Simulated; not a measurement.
**Structures of ZrTa$_{3}$: which is lowest?**

Plane-wave DFT with scalar-relativistic PAW potentials, cutoff 420 eV, Γ-centred meshes chosen by cell and gap, Gaussian smearing with energies taken to zero width. Every cell was relaxed (cell and atoms) in a run of its own, within the symmetry of its start. Functional: PBE.

Relaxed structures (starts from databases or built by putting these elements on another compound's sites):
A. Pm-3m, 4 atoms in the computed cell, a = 4.290 Å; sites (symmetry × multiplicity) Zr m-3m × 1, Ta 4/mm.m × 3; start: built
B. P6_3/mmc, 8 atoms in the computed cell, a = 4.837 Å, c = 8.137 Å; sites (symmetry × multiplicity) Zr -6m2 × 2, Ta -6m2 × 2 + 3m. × 4; start: built

Q: Rank them by energy. Could pressure change the order?

A:
| structure | group | E − E(lowest) (meV/atom) | V (Å³/atom) | gap on mesh (eV) |
| --- | --- | --- | --- | --- |
| A | Pm-3m | 0.0 | 19.74 | 0.00 |
| B | P6_3/mmc | 344 | 20.61 | 0.00 |

A is lowest, 344 meV/atom under B. The lowest is also the densest of these, so pressure wouldn't bring one of the others in at first order. Other structures may lie lower than all of these, and vibrations aren't counted.

Spin-orbit coupling is left out, which matters for the bands of heavy elements.

Cost: of two timed runs behind this (PBE cell relaxation; inputs of 4 to 8 atoms), the shorter needed 36 s of wall time and the longer 3.9 min, on one thread of Arm Neoverse V1 or Arm Neoverse V2. Launch command: `dft run input.yaml --threads 1 --pin off --max-ram 2560MiB --backend cpu --events-out ev --progress --plain --runs-dir out`. The hosts were shared, and the program was a development build.
